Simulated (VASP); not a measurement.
Crystal: Al2GaN3.

```
Al Ga N
1.0
     6.34911    0.05359    0.01065
    -1.56407    2.73398    0.01778
     0.01305    0.05782    7.65273
Al Ga N
4 2 6
Direct
  0.94281 0.98589 0.66339
  0.51314 0.10485 0.65642
  0.31871 0.31985 0.33675
  0.79032 0.22922 0.29862
  0.18450 0.70714 0.99699
  0.69434 0.68988 0.98836
  0.98122 0.97622 0.91530
  0.52835 0.99877 0.89070
  0.26498 0.20949 0.59407
  0.81803 0.22575 0.62977
  0.16658 0.64103 0.26822
  0.69130 0.67067 0.25042
```

The cell was built by a generator and needn't be a form met in nature.

* Program: VASP 6.6.1
* Task: relaxation of cell and atoms
* Functional: PBE
* Potentials or basis: VASP PAW PBE potentials, release 64 (Al, Ga_d, N)
* Cutoff: 520 eV
* k mesh: 6 × 6 × 3
* Occupations: gaussian, width 0.05 eV
* Spin: no spin polarisation

At the start: pressure 22.8 GPa; volume 11.12 Å³/atom.

Q: How do energy, volume and symmetry change on relaxing?

A: Over 35 steps the energy falls by 885.8 meV/atom and the volume is 11.02 Å³/atom (-0.9 %); space group P3m1 (No. 156, to 0.05 Å).

Step by step:
| step | energy change (eV) | largest force (eV/Å) | pressure (GPa) | volume (Å³) |
| --- | --- | --- | --- | --- |
| 1 | 0.0000 | 29.6800 | 22.79 | 133.47 |
| 2 | 2.6286 | 13.0152 | -9.86 | 165.30 |
| 3 | 0.6097 | 16.9240 | -7.91 | 160.90 |
| 4 | -1.0324 | 18.6702 | -6.11 | 157.25 |
| 5 | -5.0215 | 12.9218 | 0.20 | 145.18 |
| 6 | -6.1312 | 8.9133 | 2.52 | 139.28 |
| 7 | -6.0993 | 6.3892 | 5.52 | 136.37 |
| 8 | -6.2049 | 8.1022 | 3.36 | 138.18 |
| 9 | -7.8376 | 6.7941 | -8.84 | 145.19 |
| 10 | -8.3694 | 4.3208 | -7.04 | 142.23 |
| 11 | -9.8901 | 2.0083 | -3.62 | 135.89 |
| 12 | -9.9281 | 2.2116 | -2.39 | 134.77 |
| 13 | -10.4128 | 0.9733 | 2.55 | 130.53 |
| 14 | -10.4135 | 0.9919 | 2.24 | 130.67 |
| 15 | -10.5398 | 0.4757 | -0.41 | 132.47 |
| 16 | -10.5420 | 0.4632 | -0.82 | 132.74 |
| 17 | -10.5785 | 0.2641 | -0.16 | 132.27 |
| 18 | -10.5844 | 0.3818 | 0.28 | 132.01 |
| 19 | -10.6060 | 0.1910 | 0.17 | 132.08 |
| 20 | -10.6098 | 0.2103 | 0.13 | 132.12 |
| 21 | -10.6209 | 0.1421 | -0.14 | 132.32 |
| 22 | -10.6221 | 0.1390 | -0.21 | 132.40 |
| 23 | -10.6222 | 0.1556 | -0.23 | 132.42 |
| 24 | -10.6262 | 0.1003 | 0.08 | 132.19 |
| 25 | -10.6265 | 0.1168 | 0.12 | 132.14 |
| 26 | -10.6282 | 0.0557 | 0.04 | 132.25 |
| 27 | -10.6283 | 0.0684 | -0.01 | 132.27 |
| 28 | -10.6283 | 0.0923 | -0.04 | 132.31 |
| 29 | -10.6283 | 0.0788 | -0.06 | 132.28 |
| 30 | -10.6291 | 0.0456 | -0.02 | 132.26 |
| 31 | -10.6292 | 0.0490 | -0.02 | 132.26 |
| 32 | -10.6295 | 0.0376 | 0.04 | 132.21 |
| 33 | -10.6295 | 0.0312 | 0.04 | 132.22 |
| 34 | -10.6295 | 0.0335 | 0.05 | 132.22 |
| 35 | -10.6297 | 0.0223 | -0.03 | 132.28 |

Final structure:
```
Al Ga N
1.0
     6.29348   -0.00029   -0.00035
    -1.57330    2.72594   -0.00025
     0.00050   -0.00071    7.71056
Al Ga N
4 2 6
Direct
  0.99127 0.97958 0.66285
  0.49139 0.97962 0.66276
  0.32420 0.31277 0.33493
  0.82418 0.31289 0.33481
  0.15784 0.64718 0.99957
  0.65789 0.64723 0.99935
  0.99137 0.98057 0.90885
  0.49131 0.98030 0.90870
  0.32475 0.31330 0.58248
  0.82484 0.31298 0.58250
  0.15765 0.64603 0.25604
  0.65758 0.64630 0.25616
```

Cost: the PBE cell relaxation behind this (12 atoms in its input) took 16 min (wall time) on 4 MPI ranks of Intel Xeon Platinum 8259CL (Skylake/Cascade Lake). Launch command: `mpirun -np 4 vasp_std > vasp.out`. The host was shared with other jobs, which can slow a run.
